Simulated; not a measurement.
**TaNO at a changed volume: ¹⁷O NMR of the central transition**

Cell: a COD entry, relaxed with PBE at fixed cell and then changed (volume scaled by 0.98, ions relaxed).

Space group C2/m (No. 12); a = 12.8990, b = 3.8648, c = 6.6803 Å, β = 107.41°.

| site | Wyckoff | site symmetry | x | y | z |
| --- | --- | --- | --- | --- | --- |
| Ta1 | 4i | m | 0.6025 | 0.0000 | 0.2062 |
| Ta3 | 4i | m | 0.3098 | 0.0000 | 0.1958 |
| N5 | 4i | m | 0.7600 | 0.0000 | 0.1490 |
| N7 | 4i | m | 0.4453 | 0.0000 | 0.1365 |
| O9 | 4i | m | 0.1345 | 0.0000 | 0.2118 |
| O11 | 4i | m | 0.3610 | 0.0000 | 0.4940 |

One atom of each set is listed; the run and its k-mesh use a cell of 12 atoms with edges of 6.73, 6.73, 6.68 Å.

Method: Kohn–Sham DFT, PBE, plane waves and PAW, scalar-relativistic, 420 eV cutoff, Γ-centred 8×8×5 k-points, Fermi–Dirac smearing 0.02 eV.

¹⁷O has I = 5/2 and Q = -25.58 mb (Pyykkö 2018); at 23.5 T its Larmor frequency is ν₀ = 135.7 MHz. Only the quadrupole interaction is simulated: positions count from each site's isotropic chemical shift, and J coupling is left out, as are shift anisotropy and dipolar coupling, which fast spinning averages.

The O sites: O9 (2 atoms; 3 Ta at 1.97–2.30 Å); O11 (2 atoms; 2 Ta at 1.90–1.91 Å, angle 174°).

Fitted components of the simulated spectrum:

```json
{"component": "A", "|C_Q| (MHz)": "0.618", "η": "0.75"}
{"component": "B", "|C_Q| (MHz)": "1.63", "η": "0.83"}
```

(1) Which site most likely gives which component?

## Answers

(1) By the calculation, A is O11, B is O9. Like point charges on the first shell alone (each adding as 1/d³) would put O11 above O9: the covalent part of each bond and the atoms beyond the first shell count as well.

Without spin–orbit coupling the gradients at and beside Ta can be off by some per cent, at some sites by more. At this changed cell the PBE pressure is 8 GPa.

Timing: the run behind this (12 atoms in its input) needed 31 s on 4 threads of Intel Xeon 6975P-C (Granite Rapids), with a peak memory of 1.1 GiB. Launch command: `dft run input.yaml --threads 4 --pin off --max-ram 8192MiB --backend cpu --events-out ev --progress --plain --runs-dir out`. The host was shared, so the time is rough. The program was a development build.
